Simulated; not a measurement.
Fluorite MgCl₂ was relaxed with 5 functionals in a PAW code, cell and atoms free, the symmetry of the start kept (meshes: PBE 8×8×8, r2SCAN 6×6×6, PBEsol 6×6×6, LDA 6×6×6, HSE06 4×4×4). No spin polarisation. The prototype was imposed, so other structures may be more stable.

The LDA result:
```cif
data_structure
_symmetry_space_group_name_H-M 'P 1'
_symmetry_Int_Tables_number 1
_cell_length_a 4.3906
_cell_length_b 4.3906
_cell_length_c 4.3906
_cell_angle_alpha 60.000
_cell_angle_beta 60.000
_cell_angle_gamma 60.000
_cell_volume 59.85
loop_
_atom_site_label
_atom_site_type_symbol
_atom_site_fract_x
_atom_site_fract_y
_atom_site_fract_z
_atom_site_occupancy
Mg1 Mg 0.00000 0.00000 0.00000 1
Cl1 Cl 0.25000 0.25000 0.25000 1
Cl2 Cl 0.75000 0.75000 0.75000 1
```

Space group Fm-3m (No. 225), cubic; conventional cell a = 6.209 Å, 19.95 Å³ an atom. Around Mg lie 8 Cl at 2.69 Å; around Cl lie 4 Mg at 2.69 Å.

**Question.** How does the cell change with HSE06?

**Answer.** a = 6.325 Å; the volume differs by +5.7 % from LDA's. Mg has 8 Cl at 2.74 Å; Cl has 4 Mg at 2.74 Å.

**Question.** What lattice does PBEsol give?

**Answer.** a = 6.289 Å; the volume differs by +3.9 % from LDA's. Mg is surrounded by 8 Cl at 2.72 Å; Cl is surrounded by 4 Mg at 2.72 Å.

**Question.** Held at the r2SCAN cell, what mean stress do LDA and PBE find, and does its sign point to their own minimum?

**Answer.** Yes. LDA -3.06 GPa, and its relaxed volume is -5.7 % from r2SCAN's; PBE +0.93 GPa, and its relaxed volume is +1.8 % from r2SCAN's. Compression counts positive, so a positive stress asks for a larger cell.

Wall time of the runs with 3 atoms in the input: LDA single point, 1 s; PBE band structure, 1.4 s; PBEsol relaxation, 1.9 s; LDA relaxation, 2 s; PBE relaxation, 5.1 s; r2SCAN relaxation, 5.5 s; HSE06 relaxation, 15 s. They ran on 2 threads of Arm Neoverse V2. Launch command: `dft run input.yaml --threads 2 --pin off --max-ram 2211MiB --backend cpu --events-out ev --progress --plain --runs-dir out`. Each time covers all that its run computed. The hosts were shared, and the program was a development build.
